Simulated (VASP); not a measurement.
The system is RhO2.

```
Rh O
1.0
     0.00000    2.39676    2.39676
     2.39676    0.00000    2.39676
     2.39676    2.39676    0.00000
Rh O
1 2
Direct
  0.00000 0.00000 0.00000
  0.25000 0.25000 0.25000
  0.75000 0.75000 0.75000
```

The cell comes from a database or a generator and needn't be the stable form of this composition.

- Program: VASP 6.6.1
- Task: relaxation of cell and atoms
- Functional: PBE
- Potentials or basis: VASP PAW PBE potentials, release 64 (Rh_sv_GW, O_GW)
- Cutoff: 900 eV
- k mesh: 10 × 10 × 10
- Occupations: fermi-dirac, width 0.05 eV
- Spin: no spin polarisation

At the start: pressure 21.4 GPa; volume 9.18 Å³/atom.

Q: Where does the relaxation end?

A: Over 4 steps the energy falls by 42.3 meV/atom and the volume is 9.86 Å³/atom (+7.4 %); space group Fm-3m (No. 225, to 0.05 Å).

The path:
| step | energy change (eV) | largest force (eV/Å) | pressure (GPa) | volume (Å³) |
| --- | --- | --- | --- | --- |
| 1 | 0.0000 | 0.0000 | 21.39 | 27.54 |
| 2 | 0.0900 | 0.0000 | -20.03 | 32.72 |
| 3 | -0.1268 | 0.0000 | -0.43 | 29.62 |
| 4 | -0.1269 | 0.0000 | -0.14 | 29.58 |

Final structure:
```xyz
3
Lattice="0.0000 2.4546 2.4546 2.4546 0.0000 2.4546 2.4546 2.4546 0.0000" Properties=species:S:1:pos:R:3 pbc="T T T"
Rh    0.0000    0.0000    0.0000
O     1.2273    1.2273    1.2273
O     3.6819    3.6819    3.6819
```

Caveat: an odd number of electrons without spin polarisation forces a metal; a magnetic or distorted state may lie lower.

Run time: the PBE cell relaxation behind this (3 atoms in its input) took 3.3 min of wall time on one MPI rank of AMD EPYC 9R45 (Zen 5). Command: `mpirun -np 1 vasp_std > vasp.out`. The host was shared with other jobs.
